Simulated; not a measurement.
## Hf, dhcp: geometry optimisation

Computed with an electronic-structure code, DFT, revPBE, plane waves (420 eV) with PAW, scalar-relativistic. (PAW data from PBE, frozen cores regenerated.)

k-point mesh 11×11×3, Fermi-Dirac smearing 0.1 eV, no spin polarisation. Cell and atoms relax.

Starting structure:

```xyz
4
Lattice="3.1632 0.0000 0.0000 -1.5816 2.7394 0.0000 0.0000 0.0000 10.3310" Properties=species:S:1:pos:R:3 pbc="T T T"
Hf    0.0000    0.0000    0.0000
Hf    0.0000    0.0000    5.1655
Hf    0.0000    1.8263    2.5828
Hf    1.5816    0.9131    7.7483
```

Question: The pressure at the start is 3.5 GPa. By how much does the volume change?

Answer: From 22.38 to 23.13 Å³ per atom, 3.4 %. The final cell has a = 3.220 Å, c = 10.303 Å (c/a = 3.199).

Question: How much energy does the relaxation gain?

Answer: 10.7 meV per atom.

Path of the relaxation (the plane waves are chosen anew near the end, which can shift the energy a little):

```csv
step,E − E(final) (meV/atom),V (Å³/atom),P (GPa),max force (eV/Å)
0,10.74,22.380,3.53,0.000
1,0.30,23.187,-0.24,0.000
2,0.23,23.137,-0.02,0.000
3,0.23,23.131,0.00,0.000
4,0.00,23.131,0.00,0.000
```

Timing: the revPBE relaxation behind this (4 atoms in its input) took 32 s of wall time on 2 threads (processor not recorded). The program was a development build.
